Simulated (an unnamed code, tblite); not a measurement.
PbSe: GFN2-xTB, run from Python

These are simulated results from tblite 0.8.0, not measurements. The cell was built from a prototype and was relaxed with r2SCAN in plane waves (unnamed code). It may be hypothetical. It is a single sheet, repeated along a and b, with vacuum along c. All runs are without spin polarisation.

The sheet's in-plane cell has a = 4.386 Å, b = 4.384 Å (γ = 90.0°), and its outermost atoms lie 2.82 Å apart along the normal. Pb is surrounded by 5 Se at 2.79–3.11 Å; Se is surrounded by 5 Pb at 2.79–3.11 Å.

tblite solves periodic systems at the zone centre alone, so the script builds a cluster of 2×2×1 conventional cells (16 atoms), which folds in a coarse mesh of k points.

Input script:

```python
import json
from ase import Atoms
from ase.build import make_supercell
from ase.units import Bohr, GPa, Hartree
from tblite.interface import Calculator

atoms = Atoms(['Pb', 'Se', 'Pb', 'Se'],
              cell=[[4.385704, 0.0, 0.0], [0.0, 4.384334, 0.0], [0.0, 0.0, 29.178087]],
              scaled_positions=[[0.051144, -0.0, 0.37387], [0.548856, 0.5, 0.372889], [0.551144, 0.5, 0.277304], [0.048856, -0.0, 0.278284]],
              pbc=True)
cluster = make_supercell(atoms, [[2, 0, 0], [0, 2, 0], [0, 0, 1]])
calc = Calculator('GFN2-xTB', cluster.numbers, cluster.positions / Bohr, lattice=cluster.cell[:] / Bohr, periodic=cluster.pbc)
calc.set('temperature', 0.02 / Hartree)
calc.set('max-iter', 150)
res = calc.singlepoint()
levels = res.get('orbital-energies') * Hartree
nv = round(res.get('orbital-occupations').sum() / 2)
cells = len(cluster) // len(atoms)
out = {'energy_per_cell': res.get('energy') * Hartree / cells, 'homo': levels[nv - 1], 'lumo': levels[nv],
       'stress': (-res.get('virial') * Hartree / cluster.get_volume() / GPa).tolist(), 'charges': res.get('charges')[:len(atoms)].tolist(), 'electrons': 2 * nv / cells}
json.dump(out, open('results.json', 'w'))
for key, value in out.items():
    print(key, value)
```

Command: `python run.py`.

The log:

```
------------------------------------------------------------
  cycle        total energy    energy error   density error
------------------------------------------------------------
      1     -44.54563503895  -4.4553747E+01   3.6591842E-01
      2     -44.73707406964  -1.9143903E-01   1.7358300E-01
      3     -44.75616017048  -1.9086101E-02   9.2426916E-02
      4     -44.75627519882  -1.1502834E-04   9.3318199E-03
      5     -44.75628656707  -1.1368251E-05   4.2110081E-03
      6     -44.75628868761  -2.1205375E-06   6.6373096E-04
      7     -44.75628896697  -2.7935518E-07   5.5170720E-04
      8     -44.75628944566  -4.7869793E-07   3.8278771E-04
      9     -44.75629002350  -5.7783764E-07   3.1503870E-04
     10     -44.75629008485  -6.1352260E-08   1.9640878E-04
     11     -44.75629009965  -1.4797685E-08   3.1084339E-06
------------------------------------------------------------

energy_per_cell -304.47017173004554
homo -10.585366887463971
lumo -7.260217984008464
stress [[1.1191572355732982, 2.1567377780636316e-08, 9.233168330907836e-07], [2.1567377773174045e-08, 1.119657141915099, 3.03383815150296e-07], [9.233168330888486e-07, 3.0338381514664044e-07, -0.7135408791497636]]
charges [0.7239277175285901, -0.7239280178726744, 0.7239293858761393, -0.7239290446669896]
electrons 20.0
```

The cycle table is in hartree for the whole cluster, and the lines after it are in eV (the energy for one cell). The printed stress is in GPa and positive in compression, and the pressure is its mean diagonal, here averaged over the vacuum too.

GFN2-xTB gives a gap of 3.33 eV. On the same cell, plane-wave PBE (unnamed code, 6×6×1 k points and the special points) gives a gap of 1.33 eV and r2SCAN a gap of 1.69 eV; on shared hosts these took about 30 and 78 core-seconds on the 4-atom cell. Spin-orbit coupling, left out in all these runs, can cut or reorder the gap by tenths of an eV, up to about 1 eV with Pb or Bi. xTB was fitted to molecules, so gaps, charges and pressures of solids can be far off, and the gap also depends on the size of the cluster.

xTB was fitted mostly to molecules, and a small cluster samples few k points, so gaps, pressures and kinks along a curve can be far from a solid's.

Spin-orbit coupling is left out; in compounds of Pb, Bi, Tl or Hg it can lower a gap by up to about 1 eV, split its edges or invert the bands.
